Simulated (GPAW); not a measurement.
Crystal: CuO.

```
CELL_PARAMETERS angstrom
3.42205 0.00000 0.00000
0.00000 3.42205 0.00000
0.00000 0.00000 4.26046
ATOMIC_POSITIONS crystal
Cu 0.00000 0.50000 0.00000
Cu 0.50000 0.00000 0.50000
O 0.00000 0.00000 0.25000
O 0.00000 0.00000 0.75000
```

Measurements of this composition are mostly on another form, of space group No. 15.

Base run:

| Property | Result |
| --- | --- |
| Program | GPAW 26.7.0 |
| Functional | SCAN |
| Potentials or basis | GPAW PAW data sets (gpaw-data 1.2.1) |
| Cutoff | 800 eV |
| Basis | pw |
| k mesh | 6 × 6 × 5 |
| Occupations | fermi-dirac, width 0.05 eV |
| Spin | no spin polarisation |

Its results: pressure -7.6 GPa.

Problem. The run is repeated on the same cell with these changes: functional from SCAN to MS2; band points from 80 to 100. What comes out?

Solution. Pressure -6.8 GPa.

Caveats: with this Cu data set, volumes or pressures lay over 1.5 % or 2 GPa off other programs in two to four cells of ten; the PAW data sets were made with another functional, which shifts forces and pressure a little; the run has no spin polarisation.

Wall times with 4 atoms in the input: MS2 band structure, 9.6 min on one thread of Arm Neoverse V1; SCAN band structure, 10 min on one thread of Intel Xeon Platinum 8259CL (Skylake/Cascade Lake). This isn't a like-for-like benchmark. The hosts were shared, so the times are rough.
